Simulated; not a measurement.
Two states of VF3

```yaml
crystal:
  lattice:
    - [0.00000, 3.91260, 3.91260]
    - [3.91260, 0.00000, 3.91260]
    - [3.91260, 3.91260, 0.00000]
  atoms:
    - { symbol: V, position: [0.00000, 0.00000, 0.00000] }
    - { symbol: V, position: [0.50000, 0.50000, 0.50000] }
    - { symbol: F, position: [0.75000, 0.25000, 0.25000] }
    - { symbol: F, position: [0.25000, 0.75000, 0.75000] }
    - { symbol: F, position: [0.25000, 0.75000, 0.25000] }
    - { symbol: F, position: [0.75000, 0.25000, 0.75000] }
    - { symbol: F, position: [0.25000, 0.25000, 0.75000] }
    - { symbol: F, position: [0.75000, 0.75000, 0.25000] }
```

Level: PBE, with U_eff = 5.08 eV on V d (all-electron-ortho-atomic projectors); 420 eV; 5×5×5 Γ-centred mesh; fermi-dirac occupations (width 0.0185 eV); the program, fixed geometry.

State A: V1 up, V2 down (collinear spin). State B: V1 up, V2 up (collinear spin).

Which state is lower, and how do they differ?

State A is lower by 2.6 meV an atom at zero smearing.

```tsv
state	free energy (meV/atom)	largest moment in a small sphere (μB)	net moment (μB/cell)	gap on mesh (eV)	pressure (GPa)	largest force (eV/Å)
A	0.0	1.55	0.00	3.51	2.0	0.01
B	2.6	1.56	4.00	3.03	2.2	0.01
```

Origin: a known structure type with other elements, at an estimated volume, so it need not be a known compound. Caveats: an odd or shifted mesh can miss the band edges, so this level's true gap may be smaller.

Timing: of two timed runs behind this (inputs of 8 atoms), the shorter needed 2.5 min of wall time and the longer 2.6 min, on one thread (processor not recorded). The program was a development build.
